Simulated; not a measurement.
input.yaml

```yaml
crystal:
  lattice:
    - [-1.9571968573, 1.9571968573, 1.9571968573]
    - [1.9571968573, -1.9571968573, 1.9571968573]
    - [1.9571968573, 1.9571968573, -1.9571968573]
  atoms:
    - { symbol: "Y", position: [0.0, 0.0, 0.0] }
hamiltonian:
  xc: lda
  pseudopotentials:
    kind: paw
    paw:
      "Y": "pseudopotentials/Y.paw"
basis:
  ecutwfc: 420
  fft_grid_basis: typed
kpoints:
  mp_grid: { grid: [19, 19, 19], shift: [0, 0, 0] }
magnetization:
  spin_polarized: false
scf:
  occupations: { method: fermi_dirac, width: 0.1 }
```

Output

```
Warning: the record states the generating functional pbe (its physics header spells it `PBE`), which answers neither for hamiltonian.xc's functional nor for the lda family's — results may be inconsistent (PPs are generated against a specific XC)
Engine: dft, x86_64-unknown-linux-gnu
Pseudopotentials: kind: paw
Pseudopotential: Y, paw, valence charge 11, recommended cutoff 420 eV (normal) 
Functional definition: SPW92
  exchange = slater_x
  correlation = pw_c
Crystal: 1 atoms, lattice volume = 29.989 Å³
Basis set: ecut = 420 eV, 603 PW (Γ)
Bands: 10, of which v1, the nominal top of the filled ones, is band 6 counted from 1 (5 counted from 0)
Symmetry: 48 space group operations
Space group: Im-3m (ITA 229), of the structure as read, at distance tolerance 3.1e-5 Å
k-points: 220 of 6859
Non-local potential: Y, projectors of the file, l = 0: 3, l = 1: 2, l = 2: 2, l = 3: 1
PAW form: soft (Blöchl's): semilocal exchange-correlation on the pseudo side does not see the compensation charge
PAW frozen core: Y, regenerated for the run's functional, and the local potential with it (the file was generated under x = pbe(κ = 0.804, μ = 0.2195149727645171), c = pbe(β = 0.06672455060314922))
PAW one-centre angular grid: Y, 590 points (default); XC on 64 Gauss nodes
Initial density: superposition of atomic densities (neutral atoms: chi_scale 0, normalization atom), corrected by the library's trained network
Initial wavefunctions: pseudopotential atomic-orbital guess
Functional: x = slater, c = lda
SCF iter   1: F=—  HF=-3745.465833 eV  |F-HF|=—  |Δ(HF+E_count)|=         —  Δρ=5.14e-3  dr2=3.51e-3  ethr=1.77e-3  ⟨swp⟩=5.1  Hψ=12564  notcnv=0
SCF iter   2: F=—  HF=-3745.465435 eV  |F-HF|=—  |Δ(HF+E_count)|=   3.97e-4  Δρ=2.87e-3  dr2=1.33e-3  ethr=3.19e-5  ⟨swp⟩=1.3  Hψ=4053  notcnv=0
SCF iter   3: F=—  HF=-3745.465344 eV  |F-HF|=—  |Δ(HF+E_count)|=   9.11e-5  Δρ=4.59e-4  dr2=4.52e-5  ethr=1.21e-5  ⟨swp⟩=2.0  Hψ=3423  notcnv=0
SCF iter   4: F=—  HF=-3745.465340 eV  |F-HF|=—  |Δ(HF+E_count)|=   3.94e-6  Δρ=1.40e-4  dr2=5.12e-6  ethr=4.11e-7  ⟨swp⟩=2.8  Hψ=3260  notcnv=0
SCF iter   5: F=—  HF=-3745.465339 eV  |F-HF|=—  |Δ(HF+E_count)|=   1.55e-6  Δρ=3.45e-5  dr2=2.81e-7  ethr=4.66e-8  ⟨swp⟩=2.5  Hψ=3347  notcnv=0
SCF iter   6: F=-3745.465339 eV  HF=-3745.465339 eV  |F-HF|=1.50e-9  |Δ(HF+E_count)|=   1.03e-7  Δρ=2.98e-6  dr2=2.52e-9  ethr=9.09e-10  ⟨swp⟩=2.0  Hψ=4318  notcnv=0
SCF 1 converged in 6 iterations: F = -3745.465339 eV  dr2 = 2.52e-9
SCF converged after 6 iterations
Free energy (F): -3745.465339 eV
Harris-Foulkes:  -3745.465339 eV  (|F-HF|=1.50e-9)
Internal energy: -3745.389271 eV  (E = F + TS)
E sigma→0 (E₀):  -3745.427305 eV
Entropy (-TS):   -0.076068 eV (-76.068 meV/atom)
Fermi energy:    10.268447 eV
--- Per-component energies (eV) ---
  E_band       = -110.631482
  E_kinetic    = 306.448639
  E_local      = -584.755082  (includes V_loc(G=0)·N_el)
  E_nonlocal   = 54.445015
  E_hartree    = 184.284317
  E_xc         = -171.707455
  E_vxc        = -198.542972  (∫ρ·V_xc dr)
  E_paw        = -2724.494784  (= ΣΔE_a)
  E_vpaw       = -56.794542  (= ΣTr[D̂ρ^β])
  E_aug_tail   = 0.000001  (compensation charges beyond the density's cutoff)
  E_ewald      = -809.939509
  E_core_change = 0.329586  (= ΣΔE_core)
  E_smearing   = -0.076068  (= −TS)
  E_closure    = 0.000000  (closes the sum)
  Σ components = -3745.465339   (vs F -3745.465339, Δ=0.00e0)
```

Run time: the run behind this took 0.75 s on 2 threads of Intel Xeon 6975P-C (Granite Rapids). The host was shared with other jobs. The program was a development build.
